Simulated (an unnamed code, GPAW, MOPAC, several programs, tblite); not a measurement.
## What each method gives for ZrS₂ (1T monolayer)

ZrS₂ (1T monolayer), relaxed with r2SCAN in the unnamed code, was computed with several methods. In-plane lattice: a = 3.693 Å, b = 3.693 Å, γ = 120.0°; thickness between the outer nuclei 2.87 Å. Zr is surrounded by 6 S at 2.57 Å; S is surrounded by 3 Zr at 2.57 Å. Computed, not measured; no magnetism was allowed, and whether the structure is a known phase isn't checked.

```xyz
3
Lattice="3.6927 0.0000 0.0000 -1.8464 3.1980 0.0000 0.0000 0.0000 30.4369" Properties=species:S:1:pos:R:3 pbc="T T F"
Zr    0.0000    0.0000    9.0000
S     0.0000    2.1320   10.4351
S     1.8464    1.0660    7.5649
```
Two periodic directions, a and b.

Gaps and times are for a single point on this cell. Times are rough, from shared hosts (Arm Neoverse N1), and each method has its own mesh and cell size. PM7 (MOPAC) and PM6 (MOPAC): levels, charges or heat of formation failed a check of plausibility, so no values are given. PM6 (MOPAC), PM7 (MOPAC), GFN1-xTB (tblite), GFN2-xTB (tblite) treat a cluster of cells at its zone centre, which samples few k points: where these miss a band edge, the gap comes out too large for that reason alone. Gaps from k meshes are read at a limited set of points (mesh, symmetry points, PBE's band edges), so each method's own least gap may be somewhat smaller. xTB and the PM methods were fitted mostly to molecules, and can miss a solid's gap by electronvolts. Minimal bases can be far off for gaps. GLLB-SC's gap includes the derivative discontinuity. d marks a direct gap, i an indirect one (no mark: not told apart), a dash a value that wasn't computed or didn't pass its checks.

```
                              method              kind  gap (eV)  atoms computed  processor time
                   GFN1-xTB (tblite)     tight binding      1.03              27               –
                   GFN2-xTB (tblite)     tight binding      0.88              27               –
light PBE (260 eV and a coarse mesh)  light plane-wave    1.24 i               3           4.5 s
                                 PBE         semilocal    1.25 i               3            18 s
                         PM7 (MOPAC)    semi-empirical         –              27               –
              PBE/single zeta (GPAW)       small basis    1.36 i               3               –
                         PM6 (MOPAC)    semi-empirical         –              27               –
                              r2SCAN         semilocal    1.59 i               3            48 s
                      GLLB-SC (GPAW)   model potential      2.51               3               –
```

Against r2SCAN (1.59 eV) and with closed or daggered gaps left aside, the nearest gap at the points sampled is that of PBE/single zeta (GPAW) (-0.23 eV) and the farthest that of GLLB-SC (GPAW) (+0.92 eV). r2SCAN is only a yardstick of convenience: semilocal gaps usually lie below measured ones, which GLLB-SC and hybrids aim to mend.
